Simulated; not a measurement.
# Σ9 (114) boundary in bcc Mo with P (substitutional): structure and resistance

Wanted: what the Σ9 (114) boundary in bcc Mo with P (substitutional) costs an interconnect.

Program: an electronic-structure code. Level of theory: plane-wave DFT, PBE, PAW files; relaxation of a bicrystal slab with its lowest layers held; PAW set soft_1, in the first sound run; inputs show where later runs differ. Results are calculated unless marked as measured.

## Step 1: Set-up

The cell holds 25 atoms: 24 Mo and 1 P. Cell: a = 5.219 Å, b = 4.451 Å, c = 29.544 Å, α = 90.0°, β = 90.0°, γ = 64.8°. It derives from Mo. built on the (1 1 4) plane; 2 overlapping atoms removed and the grains opened by 0 Å. Vacuum lies along c.

## Step 2: Relaxing the bicrystal

The boundary is built by mirroring the lower grain in the boundary plane and removing any atoms that overlap; then the P is put in at the boundary. A thin bicrystal slab is relaxed first, with the lowest layers held and the upper grain free to shift and open.

input.yaml

```yaml
crystal:
  lattice:
    - [5.2187091076, 0.0, 0.0]
    - [1.8977124028, 4.0256559262, 0.0]
    - [0.0, 0.0, 29.5438753375]
  atoms:
    - { symbol: Mo, position: [0.8888888887, 0.0555555556, 0.1692398151] }
    - { symbol: Mo, position: [0.4444444443, 0.7777777778, 0.1943467114] }
    - { symbol: Mo, position: [0.9999999999, 0.5, 0.2194536077] }
    - { symbol: Mo, position: [0.5555555555, 0.2222222223, 0.2445605039] }
    - { symbol: Mo, position: [0.111111111, 0.9444444445, 0.2696674002] }
    - { symbol: Mo, position: [0.6666666666, 0.6666666667, 0.2947742965] }
    - { symbol: Mo, position: [0.2222222222, 0.3888888889, 0.3198811927] }
    - { symbol: Mo, position: [0.7777777777, 0.1111111111, 0.344988089] }
    - { symbol: Mo, position: [0.3333333333, 0.8333333333, 0.3700949853] }
    - { symbol: Mo, position: [0.8888888889, 0.5555555556, 0.3952018815] }
    - { symbol: Mo, position: [0.4444444444, 0.2777777778, 0.4203087778] }
    - { symbol: P, position: [0.0, 0.0, 0.4454156741] }
    - { symbol: Mo, position: [0.8888888889, 0.5555555556, 0.4956294666] }
    - { symbol: Mo, position: [0.3333333333, 0.8333333333, 0.5207363629] }
    - { symbol: Mo, position: [0.7777777777, 0.1111111111, 0.5458432592] }
    - { symbol: Mo, position: [0.2222222222, 0.3888888889, 0.5709501554] }
    - { symbol: Mo, position: [0.6666666666, 0.6666666667, 0.5960570517] }
    - { symbol: Mo, position: [0.111111111, 0.9444444445, 0.621163948] }
    - { symbol: Mo, position: [0.5555555555, 0.2222222223, 0.6462708442] }
    - { symbol: Mo, position: [0.9999999999, 0.5, 0.6713777405] }
    - { symbol: Mo, position: [0.4444444443, 0.7777777778, 0.6964846368] }
    - { symbol: Mo, position: [0.8888888887, 0.0555555556, 0.721591533] }
    - { symbol: Mo, position: [0.3333333332, 0.3333333334, 0.7466984293] }
    - { symbol: Mo, position: [0.7777777776, 0.6111111112, 0.7718053256] }
    - { symbol: Mo, position: [0.222222222, 0.888888889, 0.7969122219] }
kpoints:
  mp_grid: { grid: [6, 6, 1] }
hamiltonian:
  xc: pbe
  pseudopotentials: { kind: paw, paw: { folder: soft_1 } }
scf:
  occupations: { method: fermi_dirac, width: 0.1 }
relax:
  f_tol: 0.03
  max_steps: 80
  constraints: [{ sites: [0, 1, 2, 3, 4] }]
```

Launch:

```bash
$ dft run input.yaml --threads 4 --pin off --max-ram 15360MiB --backend cpu --events-out ev --progress --plain --runs-dir out
```

Numbers of over 12 decimals in the logs are rounded to 6 here.

Log:

```text
Engine: dft, aarch64-unknown-linux-gnu
Pseudopotentials: kind: paw
Pseudopotential: Mo, paw, valence charge 14, recommended cutoff 420 eV (normal), soft_1/Mo.paw
Pseudopotential: P, paw, valence charge 5, recommended cutoff 420 eV (normal), soft_1/P.paw
Functional definition: PBE
  parameter kappa = 0.804
  parameter beta = 0.066725
  exchange = pbe_x(kappa = kappa, mu = beta*pi^2/3)
  correlation = pbe_c(beta = beta)
Crystal: 25 atoms, lattice volume = 620.679 Å³
Basis set: ecut = 420 eV, 12199 PW (Γ), exchange–correlation on 72×60×400 points (8 copies of the dense FFT grid, shifted against one another)
Bands: 205, of which v1, the nominal top of the filled ones, is band 171 counted from 1 (170 counted from 0)
Symmetry: 2 space group operations
Space group: Cm (ITA 8), of the structure as read, at distance tolerance 8.5e-5 Å
k-points: 13 of 36 (time reversal used)
Non-local potential: Mo, projectors of the file, l = 0: 3, l = 1: 2, l = 2: 2, l = 3: 1
Non-local potential: P, projectors of the file, l = 0: 2, l = 1: 2, l = 2: 1
PAW form: soft (Blöchl's): semilocal exchange-correlation on the pseudo side does not see the compensation charge
PAW one-centre angular grid: Mo, 590 points (default); XC on 64 Gauss nodes
PAW one-centre angular grid: P, 110 points (default); XC on 64 Gauss nodes
Initial density: superposition of atomic densities (neutral atoms: chi_scale 0, normalization atom)
Initial wavefunctions: pseudopotential atomic-orbital guess
Functional: x = pbe(κ = 0.804, μ = 0.219515), c = pbe(β = 0.066725)
SCF iter   1: F=—  HF=-119710.992584 eV  |F-HF|=—  |Δ(HF+E_count)|=         —  Δρ=8.63e-2  dr2=1.95e2  ethr=3.10e-3  ⟨swp⟩=8.5  Hψ=11953  notcnv=0
preconditioner: auto → LDOS  [metal: Δε(μ)=0.009 eV  Ē_g=4.499 eV  σ=0.100 eV  W_gap=0.02  n_scr=140 (ndim 8)  ℏωp=18.2 eV  f_vac=0.287  D(μ)=19.27/eV (n_scr^D=128)  β→1.0]
SCF iter   2: F=—  HF=-119704.332063 eV  |F-HF|=—  |Δ(HF+E_count)|=    6.66e0  Δρ=7.71e-2  dr2=3.28e2  ethr=3.10e-3  ⟨swp⟩=6.5  Hψ=7723  notcnv=0  defer=8
SCF iter   3: F=—  HF=-119690.865306 eV  |F-HF|=—  |Δ(HF+E_count)|=    1.35e1  Δρ=1.35e-2  dr2=4.65e0  ethr=3.10e-3  ⟨swp⟩=6.7  Hψ=7120  notcnv=0  defer=1
SCF iter   4: F=—  HF=-119690.666044 eV  |F-HF|=—  |Δ(HF+E_count)|=   1.99e-1  Δρ=4.31e-3  dr2=1.50e-1  ethr=1.36e-3  ⟨swp⟩=3.7  Hψ=4060  notcnv=0  defer=2
SCF iter   5: F=—  HF=-119690.625198 eV  |F-HF|=—  |Δ(HF+E_count)|=   4.08e-2  Δρ=1.24e-3  dr2=5.48e-2  ethr=4.39e-5  ⟨swp⟩=3.6  Hψ=6546  notcnv=0
SCF iter   6: F=—  HF=-119690.625637 eV  |F-HF|=—  |Δ(HF+E_count)|=   4.38e-4  Δρ=6.30e-4  dr2=1.01e-2  ethr=1.61e-5  ⟨swp⟩=2.2  Hψ=3423  notcnv=0  defer=1
SCF iter   7: F=—  HF=-119690.625743 eV  |F-HF|=—  |Δ(HF+E_count)|=   1.06e-4  Δρ=1.39e-4  dr2=4.52e-4  ethr=2.95e-6  ⟨swp⟩=1.9  Hψ=3451  notcnv=0
SCF iter   8: F=—  HF=-119690.625778 eV  |F-HF|=—  |Δ(HF+E_count)|=   3.55e-5  Δρ=6.69e-5  dr2=1.36e-4  ethr=1.32e-7  ⟨swp⟩=3.2  Hψ=4553  notcnv=0
SCF iter   9: F=-119690.625776 eV  HF=-119690.625779 eV  |F-HF|=2.37e-6  |Δ(HF+E_count)|=   5.26e-7  Δρ=2.15e-5  dr2=8.92e-6  ethr=6.60e-9  ⟨swp⟩=3.3  Hψ=9968  notcnv=0
SCF 1 converged in 9 iterations: F = -119690.625776 eV  dr2 = 8.92e-6
  greatest PAW one-centre occupation: 0.999 electrons in one spin orbital (limit 2), on the Mo atom at site 15 (counted from 0), in its partial waves of l = 0
relax step   1: F+E_penalty+E_count = -119690.62577649 eV  Δ(F+E_penalty+E_count) = +0.000e0 eV  max|allowed force component| = 2.140e0 eV/Å  Δτ_max = 0.0000 Å  (9 SCF iters, dr2 threshold 2.25e-5 eV, accepted)
Initial density: handed on by an earlier stage of this run
Initial wavefunctions: those handed on with the density
iter 1 solved again at ethr=9.48e-4 eV; its pass at ethr=3.10e-3 eV (dr2=3.23e0 eV) is discarded
SCF iter   1: F=—  HF=-119691.439953 eV  |F-HF|=—  |Δ(HF+E_count)|=         —  Δρ=1.18e-2  dr2=3.40e0  ethr=9.48e-4  ⟨swp⟩=1.7  Hψ=8569  notcnv=0
preconditioner: auto → LDOS  [metal: Δε(μ)=0.008 eV  Ē_g=3.949 eV  σ=0.100 eV  W_gap=0.02  n_scr=140 (ndim 8)  ℏωp=18.2 eV  f_vac=0.294  D(μ)=20.98/eV (n_scr^D=148)  β→1.0]
SCF iter   2: F=—  HF=-119691.320817 eV  |F-HF|=—  |Δ(HF+E_count)|=   1.19e-1  Δρ=4.29e-3  dr2=3.10e-1  ethr=9.48e-4  ⟨swp⟩=4.8  Hψ=4068  notcnv=0  defer=1
SCF iter   3: F=—  HF=-119691.291235 eV  |F-HF|=—  |Δ(HF+E_count)|=   2.96e-2  Δρ=1.57e-3  dr2=3.63e-2  ethr=9.10e-5  ⟨swp⟩=2.2  Hψ=4678  notcnv=0
SCF iter   4: F=—  HF=-119691.285672 eV  |F-HF|=—  |Δ(HF+E_count)|=   5.56e-3  Δρ=2.74e-4  dr2=9.76e-4  ethr=1.06e-5  ⟨swp⟩=2.9  Hψ=5193  notcnv=0
SCF iter   5: F=-119691.285652 eV  HF=-119691.285640 eV  |F-HF|=1.16e-5  |Δ(HF+E_count)|=   3.18e-5  Δρ=9.87e-5  dr2=8.98e-5  ethr=2.93e-8  ⟨swp⟩=3.0  Hψ=11329  notcnv=0
SCF 2 converged in 5 iterations: F = -119691.285652 eV  dr2 = 8.98e-5
  greatest PAW one-centre occupation: 0.999 electrons in one spin orbital (limit 2), on the Mo atom at site 21 (counted from 0), in its partial waves of l = 0
relax step   2: F+E_penalty+E_count = -119691.28565165 eV  Δ(F+E_penalty+E_count) = -6.599e-1 eV  max|allowed force component| = 6.607e-1 eV/Å  Δτ_max = 0.1948 Å  (5 SCF iters, dr2 threshold 1.00e-4 eV, accepted)
SCF iter   1: F=—  HF=-119692.317954 eV  |F-HF|=—  |Δ(HF+E_count)|=         —  Δρ=2.20e-2  dr2=2.39e1  ethr=3.10e-3  ⟨swp⟩=5.8  Hψ=7080  notcnv=0
preconditioner: auto → LDOS  [metal: Δε(μ)=0.019 eV  Ē_g=3.978 eV  σ=0.100 eV  W_gap=0.05  n_scr=140 (ndim 8)  ℏωp=18.2 eV  f_vac=0.299  D(μ)=20.94/eV (n_scr^D=148)  β→1.0]
SCF iter   2: F=—  HF=-119691.901604 eV  |F-HF|=—  |Δ(HF+E_count)|=   4.16e-1  Δρ=7.01e-3  dr2=7.76e-1  ethr=3.10e-3  ⟨swp⟩=2.0  Hψ=3359  notcnv=0
SCF iter   3: F=—  HF=-119691.840883 eV  |F-HF|=—  |Δ(HF+E_count)|=   6.07e-2  Δρ=4.78e-3  dr2=2.97e-1  ethr=2.28e-4  ⟨swp⟩=3.2  Hψ=5306  notcnv=0
SCF iter   4: F=—  HF=-119691.795357 eV  |F-HF|=—  |Δ(HF+E_count)|=   4.55e-2  Δρ=1.28e-3  dr2=2.15e-2  ethr=8.71e-5  ⟨swp⟩=2.0  Hψ=3881  notcnv=0
SCF iter   5: F=—  HF=-119691.791308 eV  |F-HF|=—  |Δ(HF+E_count)|=   4.05e-3  Δρ=3.55e-4  dr2=2.19e-3  ethr=6.30e-6  ⟨swp⟩=2.0  Hψ=4610  notcnv=0
SCF iter   6: F=—  HF=-119691.791159 eV  |F-HF|=—  |Δ(HF+E_count)|=   1.49e-4  Δρ=8.52e-5  dr2=1.08e-4  ethr=6.42e-7  ⟨swp⟩=2.0  Hψ=3540  notcnv=0
SCF iter   7: F=-119691.791155 eV  HF=-119691.791160 eV  |F-HF|=5.79e-6  |Δ(HF+E_count)|=   1.15e-6  Δρ=2.59e-5  dr2=1.12e-5  ethr=8.00e-9  ⟨swp⟩=3.1  Hψ=10841  notcnv=0
SCF 3 converged in 7 iterations: F = -119691.791155 eV  dr2 = 1.12e-5
relax step   3: F+E_penalty+E_count = -119691.79115454 eV  Δ(F+E_penalty+E_count) = -5.055e-1 eV  max|allowed force component| = 4.572e-1 eV/Å  Δτ_max = 0.1994 Å  (7 SCF iters, dr2 threshold 2.73e-5 eV, accepted)
[...]
relax step   4: F+E_penalty+E_count = -119692.13804709 eV  Δ(F+E_penalty+E_count) = -3.469e-1 eV  max|allowed force component| = 2.999e-1 eV/Å  Δτ_max = 0.2000 Å  (7 SCF iters, dr2 threshold 1.99e-5 eV, accepted)
[...]
relax step   5: F+E_penalty+E_count = -119692.36666478 eV  Δ(F+E_penalty+E_count) = -2.286e-1 eV  max|allowed force component| = 2.559e-1 eV/Å  Δτ_max = 0.1950 Å  (7 SCF iters, dr2 threshold 3.87e-5 eV, accepted)
[...]
relax step   6: F+E_penalty+E_count = -119692.43509831 eV  Δ(F+E_penalty+E_count) = -6.843e-2 eV  max|allowed force component| = 1.654e-1 eV/Å  Δτ_max = 0.1922 Å  (7 SCF iters, dr2 threshold 2.82e-5 eV, accepted)
[...]
relax step   7: F+E_penalty+E_count = -119692.44431290 eV  Δ(F+E_penalty+E_count) = -9.215e-3 eV  max|allowed force component| = 4.844e-2 eV/Å  Δτ_max = 0.0364 Å  (5 SCF iters, dr2 threshold 1.14e-5 eV, accepted)
SCF iter   1: F=—  HF=-119692.446626 eV  |F-HF|=—  |Δ(HF+E_count)|=         —  Δρ=1.25e-3  dr2=3.61e-2  ethr=3.51e-5  ⟨swp⟩=2.0  Hψ=4568  notcnv=0
preconditioner: auto → LDOS  [metal: Δε(μ)=0.013 eV  Ē_g=4.069 eV  σ=0.100 eV  W_gap=0.03  n_scr=140 (ndim 8)  ℏωp=18.2 eV  f_vac=0.318  D(μ)=20.22/eV (n_scr^D=128)  β→1.0]
SCF iter   2: F=—  HF=-119692.445299 eV  |F-HF|=—  |Δ(HF+E_count)|=   1.33e-3  Δρ=4.17e-4  dr2=2.13e-3  ethr=1.06e-5  ⟨swp⟩=1.0  Hψ=3068  notcnv=0
SCF iter   3: F=—  HF=-119692.445052 eV  |F-HF|=—  |Δ(HF+E_count)|=   2.47e-4  Δρ=2.23e-4  dr2=6.42e-4  ethr=6.25e-7  ⟨swp⟩=2.7  Hψ=4810  notcnv=0
SCF iter   4: F=—  HF=-119692.444940 eV  |F-HF|=—  |Δ(HF+E_count)|=   1.13e-4  Δρ=4.03e-5  dr2=1.05e-5  ethr=1.88e-7  ⟨swp⟩=2.9  Hψ=5281  notcnv=0
SCF iter   5: F=—  HF=-119692.445152 eV  |F-HF|=—  |Δ(HF+E_count)|=   2.12e-4  Δρ=9.76e-6  dr2=1.32e-6  ethr=3.08e-9  ⟨swp⟩=2.2  Hψ=5097  notcnv=0
SCF iter   6: F=—  HF=-119692.445152 eV  |F-HF|=—  |Δ(HF+E_count)|=   9.22e-8  Δρ=4.30e-6  dr2=2.24e-7  ethr=3.86e-10  ⟨swp⟩=2.4  Hψ=4439  notcnv=0
SCF iter   7: F=-119692.445152 eV  HF=-119692.445152 eV  |F-HF|=2.39e-8  |Δ(HF+E_count)|=   1.26e-7  Δρ=1.69e-6  dr2=4.96e-8  ethr=2.93e-11  ⟨swp⟩=5.0  Hψ=9092  notcnv=0
SCF 8 converged in 7 iterations: F = -119692.445152 eV  dr2 = 4.96e-8
relax step   8: F+E_penalty+E_count = -119692.44515193 eV  Δ(F+E_penalty+E_count) = -8.390e-4 eV  max|allowed force component| = 2.526e-2 eV/Å  Δτ_max = 0.0138 Å  (7 SCF iters, accepted)
SCF converged after 7 iterations
Free energy (F): -119692.445152 eV
Harris-Foulkes:  -119692.445152 eV  (|F-HF|=2.39e-8)
Internal energy: -119691.777395 eV  (E = F + TS)
E sigma→0 (E₀):  -119692.111274 eV
Entropy (-TS):   -0.667757 eV (-26.710 meV/atom)
Fermi energy:    11.599435 eV
--- Per-component energies (eV) ---
  E_band       = -4437.650909
  E_kinetic    = 10189.091527
  E_local      = -344530.887535  (includes V_loc(G=0)·N_el)
  E_nonlocal   = 3600.123547
  E_hartree    = 167734.927973
  E_xc         = -4291.901269
  E_vxc        = -5319.810345  (∫ρ·V_xc dr)
  E_paw        = -77644.791086  (= ΣΔE_a)
  E_vpaw       = -3845.953761  (= ΣTr[D̂ρ^β])
  E_aug_tail   = 0.001168  (compensation charges beyond the density's cutoff)
  E_ewald      = 125251.658279
  E_smearing   = -0.667757  (= −TS)
  E_closure    = 0.000000  (closes the sum)
  Σ components = -119692.445152   (vs F -119692.445152, Δ=0.00e0)
--- Forces (eV/Å), atoms counted from 1 ---
  atom   1  Mo     0.23864980    -0.11250059     2.17357982
  atom   2  Mo    -0.37214455     0.17543063     0.18339719
  atom   3  Mo    -0.08323646     0.03923804    -0.97183405
  atom   4  Mo     0.05798371    -0.02733378    -1.13311218
  atom   5  Mo     0.16762682    -0.07902004    -0.25265085
  atom   6  Mo    -0.00212299     0.00100079    -0.01350655
  atom   7  Mo    -0.00842052     0.00396947     0.02061578
  atom   8  Mo     0.01422806    -0.00670717    -0.01321929
  atom   9  Mo    -0.01738686     0.00819624     0.00912935
  atom  10  Mo     0.00060937    -0.00028726     0.00143893
  atom  11  Mo    -0.00735038     0.00346500     0.00455120
  atom  12  P      0.01604121    -0.00756190     0.01478787
  atom  13  Mo    -0.00893557     0.00421227     0.00683670
  atom  14  Mo     0.00304840    -0.00143703     0.00172881
  atom  15  Mo    -0.00010608     0.00005001     0.02474065
  atom  16  Mo    -0.00588904     0.00277612     0.01096870
  atom  17  Mo    -0.00239882     0.00113081     0.02525707
  atom  18  Mo    -0.00432156     0.00203720    -0.00353741
  atom  19  Mo     0.00415638    -0.00195934    -0.00221547
  atom  20  Mo     0.00622072    -0.00293248    -0.00912866
  atom  21  Mo     0.00036831    -0.00017363    -0.01441062
  atom  22  Mo     0.00019067    -0.00008988    -0.01665163
  atom  23  Mo    -0.00380890     0.00179553    -0.02173929
  atom  24  Mo    -0.00781887     0.00368585    -0.00876152
  atom  25  Mo     0.01482741    -0.00698971    -0.01635657
  max |Σ_I F_I| component: 9.20e-5 eV/Å
--- Relaxed structure (8 steps of the walk, 8 accepted, 0 SCFs on fresh bases) ---
  F+E_penalty+E_count = -119692.44515193 eV   max|allowed force component| = 2.526e-2 eV/Å
  atoms:
    - { symbol: Mo, position: [0.8888888887, 0.055556, 0.1692398151] }
    - { symbol: Mo, position: [0.4444444443, 0.777778, 0.194347] }
    - { symbol: Mo, position: [1.000000, 0.50000000005, 0.2194536077] }
    - { symbol: Mo, position: [0.5555555555, 0.222222, 0.2445605039] }
    - { symbol: Mo, position: [0.111111, 0.9444444445, 0.2696674002] }
    - { symbol: Mo, position: [0.661731, 0.669135, 0.293699] }
    - { symbol: Mo, position: [0.222694, 0.388653, 0.319989] }
    - { symbol: Mo, position: [0.766391, 0.116804, 0.344736] }
    - { symbol: Mo, position: [0.329264, 0.835368, 0.372920] }
    - { symbol: Mo, position: [0.885490, 0.557255, 0.389847] }
    - { symbol: Mo, position: [0.447790, 0.276105, 0.432685] }
    - { symbol: P, position: [-0.025622, 0.012811, 0.433129] }
    - { symbol: Mo, position: [0.888450, 0.555775, 0.476205] }
    - { symbol: Mo, position: [0.331156, 0.834422, 0.493930] }
    - { symbol: Mo, position: [0.769644, 0.115178, 0.521810] }
    - { symbol: Mo, position: [0.223309, 0.388345, 0.546397] }
    - { symbol: Mo, position: [0.659919, 0.670040, 0.572004] }
    - { symbol: Mo, position: [0.108485, 0.945757, 0.597074] }
    - { symbol: Mo, position: [0.555845, 0.222077, 0.622084] }
    - { symbol: Mo, position: [1.004773, 0.497614, 0.647255] }
    - { symbol: Mo, position: [0.452120, 0.773940, 0.672570] }
    - { symbol: Mo, position: [0.890058, 0.054971, 0.700005] }
    - { symbol: Mo, position: [0.331708, 0.334146, 0.724723] }
    - { symbol: Mo, position: [0.756042, 0.621979, 0.745612] }
    - { symbol: Mo, position: [0.233522, 0.883239, 0.767530] }
```

Wall time 8.2 min (4 threads of Arm Neoverse V1, shared host); peak memory 2.9 GiB.

Step by step:

| step | energy less that of the first step (eV) | largest force component (eV/Å) |
| --- | --- | --- |
| 1 | 0.0000 | 2.1399 |
| 2 | -0.6599 | 0.6607 |
| 3 | -1.1654 | 0.4572 |
| 4 | -1.5123 | 0.2999 |
| 5 | -1.7409 | 0.2559 |
| 6 | -1.8093 | 0.1654 |
| 7 | -1.8185 | 0.0484 |
| 8 | -1.8194 | 0.0253 |

The run keeps the 2 symmetry operations that it works with, so distortions that break them were not tested.

The atoms that moved most (Å):

| atom | dx | dy | dz | length |
| --- | --- | --- | --- | --- |
| Mo25 | 0.048 | -0.023 | -0.868 | 0.870 |
| Mo14 | -0.009 | 0.004 | -0.792 | 0.792 |
| Mo24 | -0.093 | 0.044 | -0.774 | 0.781 |
| Mo16 | 0.005 | -0.002 | -0.725 | 0.725 |
| Mo19 | 0.001 | -0.001 | -0.715 | 0.715 |
| Mo20 | 0.020 | -0.010 | -0.713 | 0.713 |
| Mo18 | -0.011 | 0.005 | -0.712 | 0.712 |
| Mo17 | -0.029 | 0.014 | -0.711 | 0.711 |

Numbers from this step:

```yaml
free_energy: -119692.4452 eV
energy_at_zero_smearing: -119692.1113 eV
fermi_energy: 11.60 eV
```

The largest force component on a free atom ends at 0.025 eV/Å, under the tolerance of 0.03, after 8 steps.

(Part 1 of 2 ends here.)

[Logs are printed without paths, hosts, clocks, repeated set-up lines and the standing remarks that a program may print on its own settings, such as how far it seeks lower states.]

[Hosts, paths, dates, database ids (printed as entryN), source tags and the programs' standing remarks are cut or masked in the printed files.]
